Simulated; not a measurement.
# Vibrational response of Ga₂PN

All numbers below come from DFT PBE, scalar-relativistic, plane waves, PAW. Settings: 420 eV plane-wave cutoff, Γ-centred 12×12×12 mesh, Fermi-Dirac smearing of 0.15 eV. No spin polarisation. Phonons by linear response, acoustic sum rule imposed.

Relaxed structure:
```
CELL_PARAMETERS angstrom
1.77947 1.02737 5.89287
-1.77947 1.02737 5.89287
0.00000 -2.05475 5.89287
ATOMIC_POSITIONS crystal
Ga 0.01062 0.01062 0.01062
Ga 0.48732 0.48732 0.48732
P 0.87632 0.87632 0.87632
N 0.37575 0.37575 0.37575
```

The cell was built by swapping an element in a database structure (itself possibly hypothetical) and relaxing; it need not be the stable form of this composition. In a metal, frequencies and elastic constants depend on the k mesh and the smearing, soft modes and shear constants most. Spin polarisation was left out, and a magnetic state may lie lower. A semilocal functional can close a gap that the real compound has.

Optical modes at Γ; i marks an imaginary frequency:
```
frequency (meV) degeneracy
           11.9           2
           31.1           1
           43.2           2
           46.4           2
           47.8           1
           67.6           1
```

All 9 optical modes at Γ are real: no displacement of atoms at fixed cell lowers the energy to second order. Strains and modes at other wave vectors aren't tested by this run.

Cost: 1 run of about 22 core-minutes, on Arm Neoverse V1 (shared hosts).